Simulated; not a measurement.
**TiSe in the NiAs-type structure**

The computed numbers are results of PBE, scalar-relativistic (collinear spin) in a plane-wave PAW code at 420 eV, Γ-centred 12×12×6 mesh, 0.05 eV Gaussian smearing. The datasets are the program's generated set soft_2.

```
CELL_PARAMETERS angstrom
3.41589 0.00000 0.00000
-1.70795 2.95825 0.00000
0.00000 0.00000 6.82258
ATOMIC_POSITIONS crystal
Ti 0.00000 0.00000 0.00000
Ti 0.00000 0.00000 0.50000
Se 0.33333 0.66667 0.25000
Se 0.66667 0.33333 0.75000
```

The Crystallography Open Database holds a cell of this formula and space group, from which this one stands far in volume, proportions or bonds. The database's entry of this formula in the relaxed cell's space group, P6_3/mmc, has axes of 3.559 × 3.559 × 6.220 Å and 17.06 Å³/atom (1963), the relaxed one 3.416 × 3.416 × 6.823 Å and 17.24.

Magnetic state: non-magnetic, site spin moments none.

**Question.** Which orbitals carry the states at the Fermi level, and how many states are there?

**Answer.** Within 0.1 eV of it: Ti 3d 96 % (shares among the projected shells; no valence p shell of Ti is among them). The density of states at the Fermi level is about 2.4 states/eV per cell, averaged over 0.3 eV.

Density of states (tetrahedra, averaged over 0.3 eV; states/eV per cell of 4 atoms; energy in eV from the Fermi level; projections on Löwdin-orthogonalised atomic orbitals, summed over sites):

```csv
E,total,Se 4p,Ti 3d up,Ti 3d down,Ti 4s,Se 4s
-6.70,1.6,1.1,0.1,0.1,0.2,0.0
-6.40,2.7,1.9,0.2,0.2,0.3,0.0
-6.10,3.8,2.8,0.2,0.2,0.4,0.1
-5.80,1.9,1.4,0.1,0.1,0.1,0.0
-5.50,1.1,0.8,0.1,0.1,0.1,0.0
-5.20,2.2,1.6,0.2,0.2,0.1,0.0
-4.90,3.9,2.9,0.4,0.4,0.1,0.0
-4.60,5.6,4.2,0.6,0.6,0.0,0.0
-4.30,2.8,2.1,0.3,0.3,0.0,0.0
-4.00,2.5,1.8,0.3,0.3,0.0,0.0
-3.70,2.8,2.0,0.4,0.4,0.0,0.0
-3.40,2.6,1.8,0.4,0.4,0.0,0.0
-3.10,2.2,1.5,0.3,0.3,0.0,0.0
-2.80,1.4,1.0,0.2,0.2,0.0,0.0
-2.50,0.8,0.5,0.1,0.1,0.0,0.0
-2.20,0.4,0.3,0.1,0.1,0.0,0.0
-1.90,0.3,0.2,0.0,0.0,0.0,0.0
-1.60,0.5,0.1,0.2,0.2,0.0,0.0
-1.30,1.5,0.2,0.6,0.6,0.0,0.0
-1.00,2.3,0.2,1.0,1.0,0.1,0.0
-0.70,4.0,0.1,1.7,1.7,0.1,0.0
-0.40,3.2,0.1,1.4,1.4,0.1,0.0
-0.10,2.3,0.1,1.1,1.1,0.0,0.0
0.20,2.5,0.1,1.1,1.1,0.0,0.0
0.50,4.2,0.2,1.9,1.9,0.0,0.0
0.80,4.2,0.3,1.8,1.8,0.1,0.1
1.10,5.6,0.4,2.5,2.5,0.1,0.1
1.40,7.7,0.5,3.4,3.4,0.1,0.2
1.70,9.3,0.6,4.1,4.1,0.1,0.1
2.00,3.5,0.5,1.3,1.3,0.1,0.2
2.30,3.2,0.5,1.1,1.1,0.1,0.2
2.60,2.9,0.6,1.0,1.0,0.1,0.1
2.90,4.3,1.0,1.4,1.4,0.2,0.1
3.20,4.1,1.0,1.2,1.2,0.4,0.0
3.50,1.6,0.4,0.4,0.4,0.1,0.0
3.80,0.5,0.1,0.1,0.1,0.2,0.0
4.10,0.7,0.1,0.1,0.1,0.3,0.0
```

Timing: the run behind this (4 atoms in its input, 2 SCF iterations) needed 42 s of wall time on 2 threads of Arm Neoverse V2, with a peak memory of 0.83 GiB. The command was `dft run input.yaml --threads 2 --pin off --max-ram 2662MiB --backend cpu --events-out ev --progress --plain --runs-dir out`. The host was shared, so the time is rough. The program was a development build.
